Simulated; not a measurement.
4 guesses for MnSi4 and where they end

Theory: DFT PBE, scalar-relativistic, plane waves, PAW. Settings: cutoff 420 eV, Γ-centred meshes spaced at most about 0.3 Å⁻¹, and about 0.25 Å⁻¹ or finer for metals (2π included), Gaussian smearing. Collinear spin in cells that started with moments and kept them past the coarse steps, no spin elsewhere.

Each guess was relaxed in cell and atoms at zero pressure, within the symmetry of its start. These are static total energies at zero pressure. Coordination counts Si atoms around Mn (those within 1.25 times the shortest such distance or 1.15 times the sum of covalent radii).

```
guess    made from  start group  V start (Å³/atom)  end group  V end (Å³/atom)  coordination at the end  gap on mesh (eV)  largest moment (μB)  E over the lowest end (meV/atom)
    1  random cell       P6/mmm               17.4     P6/mmm             14.8                     Mn 2                 0                  2.5                               349
    2  random cell        Im-3m               15.4      Im-3m             14.9                     Mn 8                 0                  1.1                                 0
    3  random cell       P6/mmm               14.3          ?                ?                        ?                 ?                    ?                                 ?
    4    NbF4 type       I4/mmm               17.8     I4/mmm             15.4                     Mn 6                 0                  0.8                               354
```

Guess 3 as it starts:

```cif
data_structure
_symmetry_space_group_name_H-M 'P6/mmm'
_symmetry_Int_Tables_number 191
_cell_length_a 3.5773
_cell_length_b 3.5773
_cell_length_c 6.4713
_cell_angle_alpha 90.000
_cell_angle_beta 90.000
_cell_angle_gamma 120.000
_cell_volume 71.72
loop_
_atom_site_label
_atom_site_type_symbol
_atom_site_symmetry_multiplicity
_atom_site_Wyckoff_symbol
_atom_site_fract_x
_atom_site_fract_y
_atom_site_fract_z
_atom_site_occupancy
Mn1 Mn 1 b 0.00000 0.00000 0.50000 1
Si1 Si 3 f 0.50000 0.00000 0.00000 1
Si2 Si 1 a 0.00000 0.00000 0.00000 1
```

Task: Fill in the missing row: what does this guess relax into, and where does it rank?

Result: It ends in space group P6/mmm (No. 191), with a = 5.079 Å, c = 4.636 Å, 20.7 Å³/atom and no gap, with moments up to 3.5 μB. It lies 0.80 eV/atom over the lowest end, above guess 4 and so the highest of the set. Counting Si atoms around Mn, this end has Mn 2 and the lowest (guess 2) has Mn 8. This end holds Si–Si nets (shortest 2.54 Å); in the lowest (guess 2) the shortest Si–Si distance is 2.65 Å, near bonding range too.

Space group P6/mmm (No. 191). a = 5.079 Å, b = 5.079 Å, c = 4.636 Å, α = 90.00°, β = 90.00°, γ = 120.00°
| atom | site | symmetry | x | y | z |
| --- | --- | --- | --- | --- | --- |
| Mn | 1b | 6/mmm | 0.0000 | 0.0000 | 0.5000 |
| Si | 3f | mmm | 0.5000 | 0.0000 | 0.0000 |
| Si | 1a | 6/mmm | 0.0000 | 0.0000 | 0.0000 |

Formation energies are uncorrected and refer to the elements' standard structures at the same level.

Task: Is the lowest end bound against the elements?

Result: No: its formation energy is +0.11 eV/atom. The separate elements lie lower, so it is unstable against them.

For metals, differences of a few meV/atom aren't resolved. The magnetic state reached may not be the lowest. Cells relaxed within their symmetry can be saddle points. A lower structure may well exist outside this small set. Some types were kept out of the candidates beforehand, so the set may lack a known form.

Mn surrounded by eight Si gives by far the lowest end, but coordination alone doesn't set the order: guess 1, with two Si neighbours, is practically level with guess 4, which has six. Density doesn't either, since guess 1 is slightly more compact than the lowest end.

Guess 3 is the clearest case of poor bonding. Its Si atoms form flat triangular layers, with contacts stretched well beyond the bond in diamond-type silicon and no way to form directed tetrahedral bonds. Mn bridges these layers through only two short contacts. Weak Mn d–Si p mixing probably leaves the d states narrow, which favours the large moment of 3.5 μB; the two ends with more Si around Mn have much smaller moments.

Even the best end is unbound, which suggests that its Mn–Si bonding doesn't repay the loss of silicon's covalent network. This fits the known chemistry, where silicon-rich compositions separate into higher manganese silicides and silicon, a stricter test of stability than the elements alone.

Time and hardware: 4 of the runs behind this (PBE cell relaxation; inputs of 5 atoms) needed 99 s to 7.6 min of wall time each, on one thread of AMD EPYC 7571. Launch command: `dft run input.yaml --threads 1 --pin off --max-ram 2560MiB --backend cpu --events-out ev --progress --plain --runs-dir out`. The hosts were shared, so the times are rough. The program was a development build.
